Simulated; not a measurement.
Computed with DFT PBE, scalar-relativistic, plane waves, PAW, and for the lanthanide a 4f-in-core norm-conserving potential. All cells share a 690 eV cutoff and Γ-centred k meshes spaced at most about 0.3 Å⁻¹ (about 0.25 or finer for metals, 2π included). No spin polarisation.

These are static total energies at zero pressure.

Question: Which of these relaxed structures of Ho3Hf is the lowest in energy?
A.

Space group Pm-3m (No. 221). a = 4.802 Å, b = 4.802 Å, c = 4.802 Å, α = 90.00°, β = 90.00°, γ = 90.00°
| atom | site | symmetry | x | y | z |
| --- | --- | --- | --- | --- | --- |
| Ho | 3c | 4/mm.m | 0.0000 | 0.5000 | 0.5000 |
| Hf | 1a | m-3m | 0.0000 | 0.0000 | 0.0000 |

B.

Space group Fm-3m (No. 225). a = 7.651 Å, b = 7.651 Å, c = 7.651 Å, α = 90.00°, β = 90.00°, γ = 90.00°
```
atom  site  symmetry       x       y       z
  Ho    8c      -43m  0.2500  0.7500  0.7500
  Ho    4b      m-3m  0.5000  0.0000  0.0000
  Hf    4a      m-3m  0.0000  0.0000  0.0000
```

C.

Space group Pm-3m (No. 221). a = 5.635 Å, b = 5.635 Å, c = 5.635 Å, α = 90.00°, β = 90.00°, γ = 90.00°
```
atom  site  symmetry       x       y       z
  Ho    3c    4/mm.m  0.0000  0.5000  0.5000
  Hf    1b      m-3m  0.5000  0.5000  0.5000
```

D.

Space group Pm-3n (No. 223). a = 6.130 Å, b = 6.130 Å, c = 6.130 Å, α = 90.00°, β = 90.00°, γ = 90.00°
| atom | site | symmetry | x | y | z |
| --- | --- | --- | --- | --- | --- |
| Ho | 6c | -4m.2 | 0.2500 | 0.0000 | 0.5000 |
| Hf | 2a | m-3. | 0.0000 | 0.0000 | 0.0000 |

Answer: A. The next of these, B, lies 151 meV/atom higher. Forms: A Cu3Au (L1_2) type, Pm-3m; B BiF3 (D0_3) type, Fm-3m; D A15 type, Pm-3n; C ReO3 type, Pm-3m. Counting all near atoms (those within 1.25 times the shortest distance at each site; a plus sign parts nearer from farther groups): A has Ho 12, Hf 12; B has Ho 8+6, Hf 8+6; D has Ho 2+12, Hf 12; C has Ho 2, Hf 6. All come from invented guesses. Even the lowest of the cells shown lies +0.11 eV/atom against the elements.

These runs have no spin–orbit coupling, which can matter for Hf. Cells relaxed within their symmetry can be saddle points. Some candidate types were left out of the draw beforehand, so a known form may be missing.

The lanthanide is trivalent by construction, without f bands, f moments or other valences. The reference runs of the other elements, and any phases without the lanthanide, used 420 eV, which shifts energies against them by under 10 meV/atom. The lanthanide's reference is the lowest of its hcp, dhcp and fcc cells.
